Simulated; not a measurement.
All numbers below come from DFT PBE, scalar-relativistic, plane waves, PAW. Cutoff 420 eV, Γ-centred meshes of about 0.25 Å⁻¹ or finer for metals and 0.3 Å⁻¹ for insulators (2π included), Gaussian smearing. No spin polarisation.

These are static total energies at zero pressure.

Two forms of YRu₂Rh₄ were relaxed alike.

A. Space group P-3m1 (No. 164), trigonal, a = 2.794 Å, c = 15.828 Å. Y is surrounded by 6 Y at 2.79 Å and 6 Rh at 3.03 Å; around Ru lie 6 Rh at 2.64–2.67 Å and 6 Ru at 2.79 Å; Rh on its first site is surrounded by 3 Ru at 2.67 Å, 6 Rh at 2.79 Å and 3 Y at 3.03 Å; Rh on its second site has 3 Ru at 2.64 Å and 9 Rh at 2.79 Å.

B. Space group Cmmm (No. 65), orthorhombic, a = 8.381 Å, b = 9.803 Å, c = 2.799 Å. Y is surrounded by 2 Y at 2.80 Å, 6 Rh at 3.00–3.14 Å and 8 Ru at 3.51 Å; Ru is surrounded by 6 Rh at 2.51–2.61 Å, 2 Ru at 2.80 Å and 4 Y at 3.51 Å; around Rh on a site of symmetry m2m lie 4 Ru at 2.61 Å, 6 Rh at 2.73–2.80 Å and 1 Y at 3.14 Å; Rh on a site of symmetry 2mm has 2 Ru at 2.51 Å, 6 Rh at 2.73–2.80 Å, 2 Y at 3.00 Å and 1 Rh at 3.07 Å.

**Question.** Which would you expect to be lower, and how large is the difference?

**Answer.** B is lower, by 19 meV/atom. A has space group P-3m1 (No. 164), 15.3 Å³/atom and no gap on its mesh; B has space group Cmmm (No. 65), 16.4 Å³/atom and no gap. Counting all near atoms (those within 1.25 times the shortest distance at each site; a plus sign parts nearer from farther groups; a slash parts the counts of unlike sites), A has Y 12, Ru 12, Rh 12 and B has Y 8, Ru 8, Rh 10+1/11. The lower one is the more open, so pressure narrows the difference. Even the lower one lies +0.14 eV/atom against the reference forms of the elements (uncorrected), so neither is stable at this level. Both come from trial cells of a structure search, whose lowest cell (I4/mmm, 16.0 Å³/atom) lies 0.33 eV/atom below the lower of the two.

The k mesh leaves some 4 meV/atom of noise in the energy of each metallic cell. Trial moments fell under 0.15 μB along the way in P-3m1 and Cmmm; another start might hold them. Cells relaxed within their symmetry can be saddle points. Some types were kept out of the candidates beforehand, so the set may lack a known form.

Wall times with 7 atoms in the input, where recorded: PBE single point (2 runs), 11 to 42 s each; PBE cell relaxation (3 runs), 60 s to 1.8 min each. They ran on one thread of Intel Xeon 6975P-C (Granite Rapids). Launch command: `dft run input.yaml --threads 1 --pin off --max-ram 2560MiB --backend cpu --events-out ev --progress --plain --runs-dir out`. The times give a sense of scale, and aren't a controlled comparison. The hosts were shared, so the times are rough. The program was a development build.
